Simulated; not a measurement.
# EuS (Fm-3m): further runs

One crystal, EuS, is run at these levels: r2SCAN+U, LDA+U; tasks: single point.

Program: an electronic-structure code. These are calculated values, not measurements. Logs are shortened: lines on timing, memory, paths and dates and some standing lists are left out, and cuts for length are marked.

**1. The cell of the first run**

It takes space group Fm-3m (No. 225, cubic). Conventional cell: a = 5.957 Å, b = 5.957 Å, c = 5.957 Å, α = 90.00°, β = 90.00°, γ = 90.00°. Around Eu (site symmetry m-3m) lie 6 S at 2.98 Å. S (site symmetry m-3m) has 6 Eu at 2.98 Å as nearest neighbours.

The cell was built by a generator and isn't the measured one.

**2. Single point, r2SCAN+U, collinear spin, antiferromagnetic start (another cell of the same crystal, with 4 atoms)**

The input, input.yaml:

```yaml
crystal:
  lattice:
    - [0.0, 2.97850187, 2.97850187]
    - [2.97850187, 0.0, 2.97850187]
    - [5.95700374, 5.95700374, 0.0]
  atoms:
    - { symbol: Eu, position: [0.5, 0.5, 0.25], spin: 7.0 }
    - { symbol: Eu, position: [0.5, 0.5, 0.75], spin: -7.0 }
    - { symbol: S, position: [0.0, 0.0, 0.0] }
    - { symbol: S, position: [0.0, 0.0, 0.5] }
hamiltonian:
  xc: r2scan
  pseudopotentials: { kind: paw }
  hubbard: { sites: [{ species: Eu, l: f, u_eff: 2.0 }] }
magnetization:
  spin_polarized: true
kpoints:
  mp_grid: { grid: [6, 6, 6] }
scf:
  occupations: { method: gaussian, width: 0.05 }
output:
  forces: true
  stress: true
  eigenvalues: true
```

Potentials or basis: built-in PAW.

Started as:

```
$ dft run input.yaml --threads 2 --pin off --max-ram 5632MiB --backend cpu --events-out ev --progress --plain --runs-dir out
```

The program printed:

```text
Warning: RAYON_NUM_THREADS=2 ignored (pool sized by the plan → 2); use --threads N
Eu: projections on atomic orbitals take those of the free atom [Kr 4d10] 4f7 5s2 5p6 5d0 6s2, of charge +0.00 (hamiltonian.pseudopotentials.projection_atoms); the dataset's partial waves leave at most 1.0e-3 of an orbital's norm unspanned inside its sphere
S: projections on atomic orbitals take those of the free atom [Ne] 3s2 3p4, of charge +0.00 (hamiltonian.pseudopotentials.projection_atoms); the dataset's partial waves leave at most 1.6e-7 of an orbital's norm unspanned inside its sphere
Engine: dft, x86_64-unknown-linux-gnu
Pseudopotentials: kind: paw
Pseudopotential: Eu, paw, valence charge 17, recommended cutoff 500 eV (meta_gga), Eu.paw
Pseudopotential: S, paw, valence charge 6, recommended cutoff 500 eV (meta_gga), S.paw
Functional definition: r2SCAN
  parameter k0 = 0.174
  parameter k1 = 0.065
  parameter a1 = 4.9479
  exchange = r2scan_x(k0 = k0, k1 = k1, a1 = a1)
  correlation = r2scan_c
Crystal: 4 atoms, lattice volume = 105.695 Å³
Basis set: ecut = 500 eV, 2713 PW (Γ), exchange–correlation on 128×128×256 points (64 copies of the dense FFT grid, shifted against one another)
Bands: 36, of which v1, the nominal top of the filled ones, is band 23 counted from 1 (22 counted from 0)
Symmetry: 12 space group operations
Space group: R-3m (ITA 166), of the structure as read, at distance tolerance 4.7e-5 Å
Magnetic group: BNS 166.102 (UNI 1332), of the structure as read, at distance tolerance 4.7e-5 Å
k-points: 32 of 216
Non-local potential: Eu, projectors of the file, l = 0: 3, l = 1: 2, l = 2: 2, l = 3: 3
Non-local potential: S, projectors of the file, l = 0: 2, l = 1: 2, l = 2: 2
PAW form: soft (Blöchl's): semilocal exchange-correlation on the pseudo side does not see the compensation charge
PAW frozen core: Eu, regenerated for the run's functional (the file was generated under x = pbe(κ = 0.804, μ = 0.2195149727645171), c = pbe(β = 0.06672455060314922))
PAW frozen core: S, regenerated for the run's functional (the file was generated under x = pbe(κ = 0.804, μ = 0.2195149727645171), c = pbe(β = 0.06672455060314922))
PAW one-centre angular grid: Eu, 2702 points (default); XC on 160 Gauss nodes
PAW one-centre angular grid: S, 302 points (default); XC on 160 Gauss nodes
Initial density: superposition of atomic densities (chi_scale 0.1, normalization cell)
Starting moments: Σ|m| = 14 μB on 2 of 4 sites
Starting magnetic order: antiferromagnet; a translation exchanges its spin sublattices: spin-degenerate at every k-point
Initial wavefunctions: pseudopotential atomic-orbital guess
Functional: x = r2scan, c = r2scan; τ floored in thin density (d = 2e-4 eV/Å³)
SCF iter   1: F=—  HF=-19373.789313 eV  |F-HF|=—  |Δ(HF+E_count)|=         —  Δρ=2.51e-1 (↑2.51e-1 ↓2.51e-1)  dr2=5.58e0  dr2_τ=6.36e-1  dr2_m=5.96e1  M=0.000 μB ∫|m|=14.514 μB  β_m=1.00  ethr=3.10e-3  ⟨swp⟩=5.6  Hψ=4394  notcnv=0  defer=32
preconditioner: auto → Resta (q_TF=auto, 2.375 Å⁻¹)  ε∞=4.7  [insulator: Δε(μ)=1.844 eV  Ē_g=12.142 eV  σ=0.050 eV  W_gap=1.00  n_scr=28 (ndim 8)  ℏωp=23.4 eV  f_vac=0.000  D(μ)=0.00/eV (n_scr^D=0)  ε∞_Penn≈4.7]
spin=Collinear: Resta preconditioning applied to the charge; magnetization (m = ρ↑ − ρ↓) channel mixes plain (no charge-response kernel on spin).
SCF iter   2: F=—  HF=-19357.537827 eV  |F-HF|=—  |Δ(HF+E_count)|=    1.63e1  Δρ=4.22e-2 (↑4.22e-2 ↓4.22e-2)  dr2=1.64e0  dr2_τ=1.32e-1  dr2_m=1.34e0  M=0.000 μB ∫|m|=14.333 μB  β_m=1.00  ethr=3.10e-3  ⟨swp⟩=3.7  Hψ=3281  notcnv=0  defer=229  κ⁻¹=1.0e0(r=1)
SCF iter   3: F=—  HF=-19364.731186 eV  |F-HF|=—  |Δ(HF+E_count)|=    7.19e0  Δρ=8.17e-3 (↑8.17e-3 ↓8.17e-3)  dr2=3.03e-1  dr2_τ=4.46e-3  dr2_m=1.00e-2  M=0.000 μB ∫|m|=14.244 μB  β_m=1.00  ethr=3.10e-3  ⟨swp⟩=4.0  Hψ=2456  notcnv=0  defer=204  κ⁻¹=3.4e-2(r=2)
SCF iter   4: F=—  HF=-19372.395655 eV  |F-HF|=—  |Δ(HF+E_count)|=    7.66e0  Δρ=4.88e-3 (↑4.88e-3 ↓4.88e-3)  dr2=4.57e-2  dr2_τ=6.89e-3  dr2_m=1.31e-2  M=0.000 μB ∫|m|=14.246 μB  β_m=0.30  ethr=6.58e-4  ⟨swp⟩=3.1  Hψ=2098  notcnv=0  defer=204  κ⁻¹=1.6e-3(r=3)
SCF iter   5: F=—  HF=-19377.187628 eV  |F-HF|=—  |Δ(HF+E_count)|=    4.79e0  Δρ=6.22e-3 (↑6.22e-3 ↓6.22e-3)  dr2=1.03e-2  dr2_τ=5.02e-3  dr2_m=3.40e-2  M=0.000 μB ∫|m|=14.220 μB  β_m=0.30  ethr=9.94e-5  ⟨swp⟩=3.2  Hψ=2113  notcnv=0  defer=204  κ⁻¹=9.2e-4(r=4)
SCF iter   6: F=—  HF=-19379.160982 eV  |F-HF|=—  |Δ(HF+E_count)|=    1.97e0  Δρ=6.36e-3 (↑6.36e-3 ↓6.36e-3)  dr2=1.70e-3  dr2_τ=3.68e-3  dr2_m=3.82e-2  M=0.000 μB ∫|m|=14.200 μB  β_m=0.30  ethr=2.24e-5  ⟨swp⟩=4.0  Hψ=2587  notcnv=0  defer=204  κ⁻¹=9.7e-6(r=5)
SCF iter   7: F=—  HF=-19380.316862 eV  |F-HF|=—  |Δ(HF+E_count)|=    1.16e0  Δρ=5.28e-3 (↑5.28e-3 ↓5.28e-3)  dr2=5.27e-3  dr2_τ=2.98e-3  dr2_m=2.55e-2  M=0.000 μB ∫|m|=14.203 μB  β_m=0.30  ethr=3.70e-6  ⟨swp⟩=3.1  Hψ=2776  notcnv=0  defer=199  κ⁻¹=4.4e-7(r=6)
SCF iter   8: F=—  HF=-19380.961206 eV  |F-HF|=—  |Δ(HF+E_count)|=   6.44e-1  Δρ=4.93e-3 (↑4.93e-3 ↓4.93e-3)  dr2=1.44e-3  dr2_τ=1.83e-3  dr2_m=2.32e-2  M=0.000 μB ∫|m|=14.193 μB  β_m=0.30  ethr=3.70e-6  ⟨swp⟩=3.0  Hψ=2477  notcnv=0  defer=199
Mixer restart at iter 8: flushing history
spin-set hold released at iteration 8 (site moments contracting): the magnetisation degrees of freedom join the quasi-Newton model from the next iteration; the mixer history was flushed
SCF iter   9: F=—  HF=-19381.275043 eV  |F-HF|=—  |Δ(HF+E_count)|=   3.14e-1  Δρ=4.41e-3 (↑4.41e-3 ↓4.41e-3)  dr2=3.79e-4  dr2_τ=1.08e-3  dr2_m=1.88e-2  M=0.000 μB ∫|m|=14.187 μB  β_m=0.30  ethr=3.13e-6  ⟨swp⟩=3.0  Hψ=2159  notcnv=0  defer=199  κ⁻¹=1.0e0(r=1)
SCF iter  10: F=—  HF=-19381.613271 eV  |F-HF|=—  |Δ(HF+E_count)|=   3.38e-1  Δρ=1.95e-3 (↑1.95e-3 ↓1.95e-3)  dr2=1.99e-4  dr2_τ=1.07e-4  dr2_m=3.61e-3  M=0.000 μB ∫|m|=14.170 μB  β_m=0.30  ethr=8.23e-7  ⟨swp⟩=4.0  Hψ=3122  notcnv=0  defer=199  κ⁻¹=2.1e-2(r=2)
SCF iter  11: F=—  HF=-19381.590879 eV  |F-HF|=—  |Δ(HF+E_count)|=   2.24e-2  Δρ=3.57e-4 (↑3.57e-4 ↓3.57e-4)  dr2=7.47e-5  dr2_τ=5.74e-5  dr2_m=9.15e-5  M=0.000 μB ∫|m|=14.168 μB  β_m=0.30  ethr=4.32e-7  ⟨swp⟩=3.0  Hψ=2008  notcnv=0  defer=199  κ⁻¹=1.4e-3(r=3)
SCF iter  12: F=—  HF=-19381.620353 eV  |F-HF|=—  |Δ(HF+E_count)|=   2.95e-2  Δρ=1.09e-4 (↑1.09e-4 ↓1.09e-4)  dr2=8.26e-6  dr2_τ=1.49e-6  dr2_m=6.36e-6  M=0.000 μB ∫|m|=14.171 μB  β_m=0.30  ethr=1.62e-7  ⟨swp⟩=3.0  Hψ=2519  notcnv=0  defer=199  κ⁻¹=1.4e-3(r=4)
SCF iter  13: F=—  HF=-19381.621601 eV  |F-HF|=—  |Δ(HF+E_count)|=   1.25e-3  Δρ=5.72e-5 (↑5.72e-5 ↓5.72e-5)  dr2=1.79e-6  dr2_τ=2.29e-7  dr2_m=1.76e-6  M=0.000 μB ∫|m|=14.172 μB  β_m=0.30  ethr=1.80e-8  ⟨swp⟩=3.1  Hψ=1999  notcnv=0  defer=199  κ⁻¹=3.2e-5(r=5)
SCF iter  14: F=—  HF=-19381.621612 eV  |F-HF|=—  |Δ(HF+E_count)|=   1.04e-5  Δρ=9.56e-6 (↑9.56e-6 ↓9.56e-6)  dr2=3.99e-8  dr2_τ=9.82e-9  dr2_m=7.16e-8  M=0.000 μB ∫|m|=14.172 μB  β_m=0.30  ethr=2.17e-10  ⟨swp⟩=17.9  Hψ=9160  notcnv=0  κ⁻¹=2.4e-6(r=6)
SCF iter  15: F=-19381.621613 eV  HF=-19381.621613 eV  |F-HF|=7.47e-9  |Δ(HF+E_count)|=   1.62e-6  Δρ=4.87e-6 (↑4.87e-6 ↓4.87e-6)  dr2=2.49e-8  dr2_τ=1.67e-9  dr2_m=1.36e-8  M=0.000 μB ∫|m|=14.171 μB  ethr=8.66e-11  ⟨swp⟩=6.8  Hψ=4371  notcnv=0
SCF 1 converged in 15 iterations: F = -19381.621613 eV  dr2 = 2.49e-8
this state was not tested for a lower state beside it, because the mixer in use, unlike msr1, does not test its closes by its own steps (another_mixer; see scf.mixing.algorithm and scf.lower_state_search)
SCF converged after 15 iterations
Magnetization: 0.0000 μB (23.0000 up, 23.0000 down)
Absolute magnetization: 14.1718 μB (∫|ρ↑−ρ↓|, with the PAW one-centre terms)
Spin contamination: 7.0248 ħ² per cell (⟨S²⟩ above its minimum at these occupations)
Per-site moments (μB) at R_I (Å): [(6.862041758408756, 1.228632021375), (-6.862041758408756, 1.228632021375), (2.452127413961361e-16, 1.228632021375), (-2.3822397949251925e-16, 1.228632021375)]
Free energy (F): -19381.621613 eV
Harris-Foulkes:  -19381.621613 eV  (|F-HF|=7.47e-9)
Internal energy: -19381.621613 eV  (E = F + TS)
E sigma→0 (E₀):  -19381.621613 eV
Entropy (-TS):   -0.000000 eV (-0.000 meV/atom)
Fermi energy:    9.867906 eV
--- Per-component energies (eV) ---
  E_band       = -36.521770
  E_kinetic    = 915.507174
  E_local      = -4325.238275  (includes V_loc(G=0)·N_el)
  E_nonlocal   = 1013.614491
  E_hartree    = 1720.439456
  E_xc         = -526.262189
  E_vxc        = -640.620566  (∫ρ·V_xc dr)
  E_hubbard    = 0.141207  (on-site DFT+U / exact-exchange correction)
  E_vhub       = -13.646890  (the Hubbard potential's part of the band-sum identity)
  E_paw        = -14040.878666  (= ΣΔE_a)
  E_vpaw       = -461.807307  (= ΣTr[D̂ρ^β])
  E_aug_tail   = 0.000002  (compensation charges beyond the density's cutoff)
  E_vtau       = 34.800215  (kinetic-family band-sum trace: ∫τ·v_τ [+ j·A + Jᵃ·Aᵃ] dr)
  E_ewald      = -4139.286767
  E_core_change = 0.341954  (= ΣΔE_core)
  E_smearing   = -0.000000  (= −TS)
  E_closure    = -0.000000  (closes the sum)
  Σ components = -19381.621613   (vs F -19381.621613, Δ=0.00e0)
--- Forces (eV/Å), atoms counted from 1 ---
  atom   1  Eu     0.00000000    -0.00000000     0.00000000
  atom   2  Eu     0.00000000    -0.00000000     0.00000000
  atom   3  S     -0.00000000    -0.00000000     0.00000000
  atom   4  S      0.00000000     0.00000000    -0.00000000
  max |Σ_I F_I| component: 2.02e-28 eV/Å
--- Stress (GPa, compression-positive) ---
       -0.457570       0.046233      -0.046233
        0.046233      -0.457570      -0.046233
       -0.046233      -0.046233      -0.457570
  P = ⅓ Tr σ = -0.4576 GPa (-4.576 kbar)
--- Band table (eV; the first three rows and the last of 64) ---
  k-point 0 ↑: bands = ["-32.2224", "-28.5121", "-10.5826", "-10.4017", "-10.4017", "-8.0050", "-7.7263", "-7.7263", "-3.8204", "-2.8584", "4.8686", "6.2910", "6.2910", "7.3473", "7.3473", "7.3505", "9.3884", "9.4353", "9.4353", "9.5072", "9.6736", "9.7076", "9.7076", "11.9909", "12.0215", "12.0215", "12.0272", "13.0224", "13.0224", "13.7179", "14.4581", "15.0568", "15.0568", "16.8755", "16.8755", "16.9619"]
  k-point 1 ↑: bands = ["-32.2224", "-28.5121", "-10.5798", "-10.4017", "-10.4017", "-8.0155", "-7.7263", "-7.7263", "-3.7563", "-2.9226", "4.9994", "6.3487", "6.3487", "7.1169", "7.2594", "7.2594", "9.3822", "9.4329", "9.4329", "9.5072", "9.6380", "9.6779", "9.6779", "12.0027", "12.1367", "12.1367", "12.3476", "13.2532", "13.2532", "13.3331", "14.6631", "14.6631", "14.8034", "16.8453", "16.8453", "17.0768"]
  k-point 2 ↑: bands = ["-32.2224", "-28.5121", "-10.5741", "-10.4017", "-10.4017", "-8.0362", "-7.7264", "-7.7264", "-3.5843", "-3.0951", "5.3702", "6.5139", "6.5139", "6.5623", "7.0348", "7.0348", "9.3686", "9.4280", "9.4280", "9.5072", "9.5943", "9.6280", "9.6280", "11.9980", "12.4349", "12.4349", "12.8318", "13.2190", "13.8618", "13.8618", "13.9819", "13.9819", "14.8622", "16.0299", "16.0299", "17.2653"]
  k-point 31 ↓: bands = ["-32.2126", "-28.4961", "-10.5666", "-10.5656", "-10.4830", "-7.9980", "-7.9954", "-7.8435", "-3.1380", "-3.1379", "5.6697", "5.7016", "6.3681", "6.4094", "6.4629", "6.4872", "9.4024", "9.4244", "9.4328", "9.4434", "9.4690", "9.4696", "9.4953", "12.4977", "12.5035", "13.2789", "13.8575", "14.9562", "15.1218", "15.2938", "15.3518", "15.7193", "16.4849", "17.1668", "17.4927", "17.7417"]
Occupation matrices written to <dir>
```

Wall time 16 s (2 threads of Intel Xeon Platinum 8488C (Sapphire Rapids), shared host); peak memory 1 GiB.

What came out:

```yaml
Free_energy: -19381.6216 eV
Pressure: -0.5 GPa
Band_gap_on_the_k_mesh: 0.32 eV
Net_moment: 0.00 μB per cell
Absolute_moment: 14.17 μB per cell
Site_moments: Eu +6.86, -6.86; S +0.00, -0.00 μB
```

Eigenvalues of the final occupation matrices:
| site | spin | trace | eigenvalues |
| --- | --- | --- | --- |
| site 1 | 1 | 6.95 | 0.99 0.99 0.99 0.99 0.99 0.99 1.00 |
| site 1 | 2 | 0.02 | 0.00 0.00 0.00 0.00 0.00 0.00 0.00 |
| site 2 | 1 | 0.02 | 0.00 0.00 0.00 0.00 0.00 0.00 0.00 |
| site 2 | 2 | 6.95 | 0.99 0.99 0.99 0.99 0.99 0.99 1.00 |

Caveat: the magnetic or orbital state may not be the lowest; spin-orbit coupling is left out, which moves the levels of the heavy elements; the PAW data sets come from PBE, with cores solved anew for the run's functional, which leaves a small shift of forces and pressure. A k mesh can miss the band edges.

(Part 1 of 2 ends here.)
